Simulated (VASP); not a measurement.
# C: electron-phonon matrix elements along a path, 4 variants

C, Fd-3m (no. 227), 2 atoms in the cell. LDA, electron-phonon matrix elements; PAW potentials C (LDA set).

| Variation | Matrix elements (ELPH_DECOMPOSE) | Coupling from Gamma to X, over all modes and the final bands (meV) | Coupling from Gamma to L, over all modes and the final bands (meV) | Coupling from Gamma to K, over all modes and the final bands (meV) | Coupling from Gamma to W, over all modes and the final bands (meV) | Final bands summed | Time (s) |
|---|---|---|---|---|---|---|---|
| highest valence state at Gamma | VDPR | 768 | 849 | 754 | 733 | 4 | 773 |
| lowest conduction state at Gamma | VDPR | 1066 | 1101 | 1064 | 1061 | 4 | 773 |
| highest valence state at Gamma, pseudo matrix elements | VDQ | 793 | 873 | 779 | 758 | 4 | 773 |
| lowest conduction state at Gamma, pseudo matrix elements | VDQ | 1047 | 1095 | 1056 | 1062 | 4 | 773 |

Limits: Values that sum over different numbers of final bands can't be compared.

## Input of the first row

INCAR.step1:
```
SYSTEM = C
  PREC = Accurate
  ENCUT = 520
  EDIFF = 1E-8
  LREAL = .False.
  LASPH = .True.
  LWAVE = .False.
  LCHARG = .False.
  ALGO = Normal
  NELM = 100
  ISMEAR = 0
  SIGMA = 0.01
  EFERMI = MIDGAP
  GGA = CA
  IBRION = 2
  ISIF = 3
  NSW = 60
  EDIFFG = -0.001
```

INCAR.step2:
```
SYSTEM = C
  PREC = Accurate
  ENCUT = 520
  EDIFF = 1E-7
  LREAL = .False.
  LASPH = .True.
  LWAVE = .False.
  LCHARG = .False.
  ALGO = Normal
  NELM = 100
  ISMEAR = 0
  SIGMA = 0.01
  EFERMI = MIDGAP
  GGA = CA
  IBRION = 6
  NFREE = 2
  POTIM = 0.015
  NSW = 1
  ELPH_POT_GENERATE = .True.
  ELPH_POT_LATTICE = 0.0000000000 1.7677882572 1.7677882572 1.7677882572 0.0000000000 1.7677882572 1.7677882572 1.7677882572 0.0000000000
  KPAR = 4
```

INCAR.step3:
```
SYSTEM = C
  PREC = Accurate
  ENCUT = 520
  EDIFF = 1E-8
  LREAL = .False.
  LASPH = .True.
  LWAVE = .False.
  LCHARG = .False.
  ALGO = Normal
  NELM = 100
  ISMEAR = 0
  SIGMA = 0.01
  EFERMI = MIDGAP
  GGA = CA
  ELPH_RUN = .True.
  ELPH_DRIVER = MELS
  ELPH_DECOMPOSE = VDPR
  ELPH_SELFEN_IKPT = 1
  ELPH_SELFEN_BAND_START = 1
  ELPH_SELFEN_BAND_STOP = 4
  ELPH_NBANDS = 4
  ELPH_IGNORE_IMAG_PHONONS = .True.
```

KPOINTS.step1:
```
k-points
0
Gamma
  14 14 14
```

KPOINTS.step2:
```
Automatic mesh
0
Gamma
  3 3 3
  0 0 0
```

KPOINTS.step3:
```
k-points
0
Gamma
  9 9 9
```

KPOINTS_ELPH:
```
path GXWKGLUWLK,UX
11
line-mode
reciprocal
 0.0000000000  0.0000000000  0.0000000000  G
 0.5000000000  0.0000000000  0.5000000000  X

 0.5000000000  0.0000000000  0.5000000000  X
 0.5000000000  0.2500000000  0.7500000000  W

 0.5000000000  0.2500000000  0.7500000000  W
 0.3750000000  0.3750000000  0.7500000000  K

 0.3750000000  0.3750000000  0.7500000000  K
 0.0000000000  0.0000000000  0.0000000000  G

[... 8 lines left out ...]

 0.5000000000  0.2500000000  0.7500000000  W
 0.5000000000  0.5000000000  0.5000000000  L

 0.5000000000  0.5000000000  0.5000000000  L
 0.3750000000  0.3750000000  0.7500000000  K

 0.6250000000  0.2500000000  0.6250000000  U
 0.5000000000  0.0000000000  0.5000000000  X
```

POSCAR.step1:
```
C
1.0
    0.0000000000      1.7833700000      1.7833700000
    1.7833700000      0.0000000000      1.7833700000
    1.7833700000      1.7833700000      0.0000000000
C
2
Direct
    0.7500000000      0.7500000000      0.7500000000
    0.5000000000      0.5000000000      0.5000000000
```

POSCAR.step2:
```
C
 1.0000000000000000
     0.0000000000000000    5.3033647714625376    5.3033647714625376
     5.3033647714625376    0.0000000000000000    5.3033647714625376
     5.3033647714625376    5.3033647714625376    0.0000000000000000
 C
  54
Direct
  0.2500000000000000  0.2500000000000000  0.2500000000000000
  0.2500000000000000  0.2500000000000000  0.5833333333333335
  0.2500000000000000  0.2500000000000000  0.9166666666666666
  0.2500000000000001  0.5833333333333336  0.2499999999999999
  0.2500000000000001  0.5833333333333333  0.5833333333333333
  0.2500000000000000  0.5833333333333335  0.9166666666666666
  0.2500000000000001  0.9166666666666669  0.2499999999999999
  0.2500000000000000  0.9166666666666666  0.5833333333333335
  0.2500000000000000  0.9166666666666666  0.9166666666666666
  0.5833333333333336  0.2500000000000001  0.2499999999999999
  0.5833333333333333  0.2500000000000001  0.5833333333333333
  0.5833333333333335  0.2500000000000000  0.9166666666666666
  0.5833333333333333  0.5833333333333333  0.2500000000000001
  0.5833333333333333  0.5833333333333333  0.5833333333333333
  0.5833333333333333  0.5833333333333333  0.9166666666666669
  0.5833333333333335  0.9166666666666666  0.2500000000000000
  0.5833333333333333  0.9166666666666669  0.5833333333333333
  0.5833333333333331  0.9166666666666663  0.9166666666666670
  0.9166666666666669  0.2500000000000001  0.2499999999999999
  0.9166666666666666  0.2500000000000000  0.5833333333333335
  0.9166666666666666  0.2500000000000000  0.9166666666666666
  0.9166666666666666  0.5833333333333335  0.2500000000000000
  0.9166666666666669  0.5833333333333333  0.5833333333333333
  0.9166666666666663  0.5833333333333331  0.9166666666666670
  0.9166666666666666  0.9166666666666666  0.2500000000000000
  0.9166666666666666  0.9166666666666666  0.5833333333333335
  0.9166666666666666  0.9166666666666666  0.9166666666666666
  0.1666666666666667  0.1666666666666667  0.1666666666666667
  0.1666666666666667  0.1666666666666667  0.5000000000000000
  0.1666666666666666  0.1666666666666666  0.8333333333333336
  0.1666666666666667  0.4999999999999999  0.1666666666666666
  0.1666666666666667  0.4999999999999999  0.5000000000000001
  0.1666666666666669  0.5000000000000002  0.8333333333333331
  0.1666666666666667  0.8333333333333333  0.1666666666666667
  0.1666666666666668  0.8333333333333335  0.4999999999999999
  0.1666666666666668  0.8333333333333335  0.8333333333333335
  0.4999999999999999  0.1666666666666667  0.1666666666666666
  0.4999999999999998  0.1666666666666665  0.5000000000000002
  0.5000000000000002  0.1666666666666669  0.8333333333333331
  0.4999999999999999  0.4999999999999999  0.1666666666666667
  0.4999999999999999  0.4999999999999999  0.4999999999999999
  0.4999999999999999  0.4999999999999999  0.8333333333333335
  0.4999999999999998  0.8333333333333331  0.1666666666666669
  0.5000000000000002  0.8333333333333335  0.4999999999999998
  0.4999999999999999  0.8333333333333335  0.8333333333333335
  0.8333333333333333  0.1666666666666666  0.1666666666666668
  0.8333333333333335  0.1666666666666668  0.4999999999999999
  0.8333333333333335  0.1666666666666668  0.8333333333333335
  0.8333333333333331  0.4999999999999998  0.1666666666666669
  0.8333333333333335  0.5000000000000002  0.4999999999999998
  0.8333333333333335  0.4999999999999999  0.8333333333333335
  0.8333333333333335  0.8333333333333335  0.1666666666666666
  0.8333333333333335  0.8333333333333335  0.4999999999999999
  0.8333333333333335  0.8333333333333335  0.8333333333333335
```

Commands (each step's output is kept before the next begins):
```
cat potpaw_LDA.64/C/POTCAR > POTCAR
cp INCAR.step1 INCAR
cp KPOINTS.step1 KPOINTS
cp POSCAR.step1 POSCAR
mpirun -np 4 vasp_std > vasp.out
cp CONTCAR POSCAR
cp INCAR.step2 INCAR
cp KPOINTS.step2 KPOINTS
cp POSCAR.step2 POSCAR
mpirun -np 4 vasp_std > vasp.out
cp CONTCAR_ELPH POSCAR
cp INCAR.step3 INCAR
cp KPOINTS.step3 KPOINTS
mpirun -np 4 vasp_std > vasp.out
```

Changes of the last row against the first:
```
(step 3)
- ELPH_DECOMPOSE = VDPR
- ELPH_SELFEN_BAND_STOP = 4
- ELPH_NBANDS = 4
+ ELPH_DECOMPOSE = VDQ
+ ELPH_SELFEN_BAND_STOP = 8
+ ELPH_NBANDS = 8
```

VASP 6.6.1 took 773 s on 4 cores (Intel Xeon 6975P-C (Granite Rapids)), a shared host.
